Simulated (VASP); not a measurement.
Crystal: CrTe2.

```
Cr Te
1.0
     7.62000    0.00000    0.00000
    -1.90500    3.29956    0.00000
     0.00000    0.00000    6.13000
Cr Te
2 4
Direct
  0.00000 0.00000 0.00000
  0.50000 0.00000 0.00000
  0.16667 0.66667 0.25300
  0.66667 0.66667 0.25300
  0.33333 0.33333 0.74700
  0.83333 0.33333 0.74700
```

The cell was built by a generator and isn't the measured one.

Base run:

```yaml
Program: VASP 6.6.1
Functional: LDA
Potentials_or_basis: VASP PAW LDA potentials, release 64 (Cr_pv, Te)
Cutoff: 520 eV
k_mesh: 6 × 12 × 8
Occupations: fermi-dirac, width 0.05 eV
Spin: collinear spin, ferromagnetic start
Starting_moments: "[3.0, 3.0, 0.0, 0.0, 0.0, 0.0] μB"
```

Its results: band gap on the k mesh none (metal or under the smearing width); pressure -5.2 GPa; net moment 4.74 μB per cell; site moments Cr +2.58; Te -0.14 μB; largest force 0.399 eV/Å.

**Question.** The run is repeated on the same cell with these changes: spin from collinear spin, ferromagnetic start to collinear spin, antiferromagnetic start; moments at the start from [3.0, 3.0, 0.0, 0.0, 0.0, 0.0] to [3.0, -3.0, 0.0, 0.0, 0.0, 0.0]. What comes out?

**Answer.** Band gap on the k mesh none (metal or under the smearing width); pressure -5.2 GPa; net moment 0.00 μB per cell; site moments Cr +2.50, -2.50; Te -0.02, +0.02 μB; largest force 0.284 eV/Å.

Cost: of two timed runs behind this (LDA single point; inputs of 6 atoms), the shorter needed 24 min of wall time and the longer 25 min, on one MPI rank of Intel Xeon Platinum 8259CL (Skylake/Cascade Lake). Launch command: `mpirun -np 1 vasp_std > vasp.out`. The hosts were shared with other jobs.
